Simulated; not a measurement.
# Notes on Ir₃Pb₂S₂

```yaml
crystal:
  lattice:
    - [2.97331, 4.68575, -0.00625]
    - [-2.77103, 4.56897, -0.05016]
    - [-0.03020, -3.11252, 4.65853]
  atoms:
    - { symbol: Ir, position: [0.98593, 0.00016, 0.49965] }
    - { symbol: Ir, position: [0.49281, 0.99238, 0.49118] }
    - { symbol: Ir, position: [0.00532, 0.48835, 0.50463] }
    - { symbol: S, position: [0.27330, 0.28088, 0.83326] }
    - { symbol: S, position: [0.70726, 0.73228, 0.15649] }
    - { symbol: Pb, position: [0.48395, 0.51115, 0.49112] }
    - { symbol: Pb, position: [0.01282, 0.97674, 0.99337] }
```

The numbers come from plane-wave PAW DFT: PBE, with U_eff = 2.42 eV on Ir d, V = 0.54 eV between Ir d and S p within 2.587 Å (all-electron-ortho-atomic projectors), collinear spin, 420 eV, 4×4×4 (shifted by 0.5, 0.5, 0 steps) k points, fermi-dirac occupations (width 0.1 eV). Nothing was relaxed.

The state carries no moments; the state need not be the lowest.

(1) Which atom feels the largest force, and which way?

(2) What does the stress say?

(3) Is there a gap?

Origin: a cell with some sites substituted, so it need not be a known compound. Caveats: the input typed no starting moments; the k mesh is coarse if the cell is a metal; atoms or cell far from equilibrium.

## Answers

(1) The largest is on S5: 3.68 eV/Å, components (0.96, -1.65, -3.14). It makes 157° with the line to a nearest neighbour, Ir1 at 2.16 Å, pointing away from it.

(2) The pressure is 26.2 GPa (compression positive), so with the atoms held at these fractions the cell would first expand; the forces are large, so a full relaxation may end otherwise. The principal stresses 19.9, 21.5, 37.1 GPa differ, so its shape would change too.

(3) It is a metal, with about 2.5 states/eV a cell as the mean within 0.25 eV of the Fermi level, mostly Ir d (49 %), Pb s (16 %) and S p (15 %).

The run behind this (7 atoms in its input) took 28 s of wall time on one thread (processor not recorded). The program was a development build.
